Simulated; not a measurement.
**YAu$_{3}$, a known structure type with other elements, at an estimated volume**

```
CELL_PARAMETERS angstrom
4.48584 0.00118 -0.03063
0.00118 4.48759 0.01199
-0.03063 0.01199 4.45433
ATOMIC_POSITIONS crystal
Y 0.94472 0.99063 0.99054
Au 0.00761 0.50834 0.46751
Au 0.52442 0.02564 0.46011
Au 0.46359 0.49142 0.00227
```

Level: r2SCAN, no spin polarisation; 500 eV; 4×4×4 (shifted by 0.5, 0.5, 0 steps) mesh; fermi-dirac occupations (width 0.1456 eV); the program, fixed geometry.

(1) What happens at the Fermi level?

(2) Where is the largest force?

(3) Is the cell too large or too small?

(4) Give the Bader charges.

(5) Describe some of the short contacts.

Origin: a known structure type with other elements, at an estimated volume, so it need not be a known compound. Caveats: the k mesh is coarse if the cell is a metal.

## Answers

(1) It is a metal, with about 2.4 states/eV a cell as the mean within 0.25 eV of the Fermi level, mostly Y d (40 %), Au s (24 %) and Au d (17 %).

(2) The largest is on Y1: 0.85 eV/Å, components (0.71, 0.04, -0.46). It makes 164° with the line to a nearest neighbour, Au3 at 2.84 Å, pointing away from it.

(3) The pressure is -6.2 GPa (compression positive), so with the atoms held at these fractions the cell would first shrink; the forces are large, so a full relaxation may end otherwise. The principal stresses -7.7, -6.7, -4.2 GPa differ, so its shape would change too.

(4) Bader charges in e: Y +1.90, Au -0.63. In the mean Y gives up most and Au takes most.

(5) Y–Au at 2.84 Å: least valence density 0.27 e/Å³ and ELF 0.14 there. Au–Au at 2.92 Å: least valence density 0.27 e/Å³ and ELF 0.21 there. These are pseudo-fields; inside the PAW spheres they differ from the all-electron ones.

The run behind this (4 atoms in its input) took 61 s on one thread (processor not recorded). The program was a development build.
